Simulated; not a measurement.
# G0W0 run on LiRhO2 (R-3m)

Theory: G0W0@PBE, full frequency by contour deformation, hand-made PAW set.

Input files:

```yaml
crystal:
  lattice:
    - [1.45715, 0.841286, 4.567667]
    - [-1.45715, 0.841286, 4.567667]
    - [0.0, -1.682572, 4.567667]
  atoms:
    - { symbol: Rh, position: [0.0, 0.0, 0.0] }
    - { symbol: Li, position: [0.5, 0.5, 0.5] }
    - { symbol: O, position: [0.25, 0.25, 0.25] }
    - { symbol: O, position: [0.75, 0.75, 0.75] }
basis:
  precision: f64
  xc_grid: 2
kpoints:
  mp_grid: { grid: [4, 4, 4], shift: [0, 0, 0] }
hamiltonian:
  xc: pbe
  dispersion: none
  pseudopotentials: { kind: paw, source: dft }
magnetization:
  spin_polarized: false
scf:
  lower_state_search: "off"
  max_iter: 200
  occupations: { method: fixed }
  convergence: { dr2_threshold: "1e-10 eV" }
output: {}
gw:
  n_empty_bands: 216
  ecut_chi: 200
  ecutfock_ratio: 2
  qp_bands: [v1, c1]
  screening: { model: contour_deformation }
```

Linearised quasiparticle energies, zero at the top filled Kohn-Sham level among these points. VB is the top filled band, CB the lowest empty one. Points in brackets are given in fractions of the reciprocal vectors. A dash marks a part that wasn't solved. The wave cutoff came out at 930 eV.

| k | band | ε_KS (eV) | Σx − Vxc (eV) | Σc (eV) | Z | ε_QP (eV) |
| --- | --- | --- | --- | --- | --- | --- |
| Γ | VB | -0.66 | -5.40 | 4.65 | 0.70 | -1.18 |
| Γ | CB | 2.19 | 5.27 | – | – | – |
| (0, 0, -0.5) | VB | 0.00 | -5.25 | 4.56 | 0.71 | -0.49 |
| (0.25, 0.25, -0.5) | CB | 1.47 | 5.71 | -4.57 | 0.73 | 2.29 |

The gap (from k = (0, 0, -0.5) to k = (0.25, 0.25, -0.5)) opens from 1.47 eV to 2.79 eV.

The cell is a model at fixed atoms and needn't be the relaxed known crystal. Spin-orbit coupling is left out. The mesh is coarse, so these are values at the stated settings, not converged ones. Band sums or response are cut, so the gap isn't at its basis limit. The gap is read on the mesh, and the crystal's band edges can lie off it.
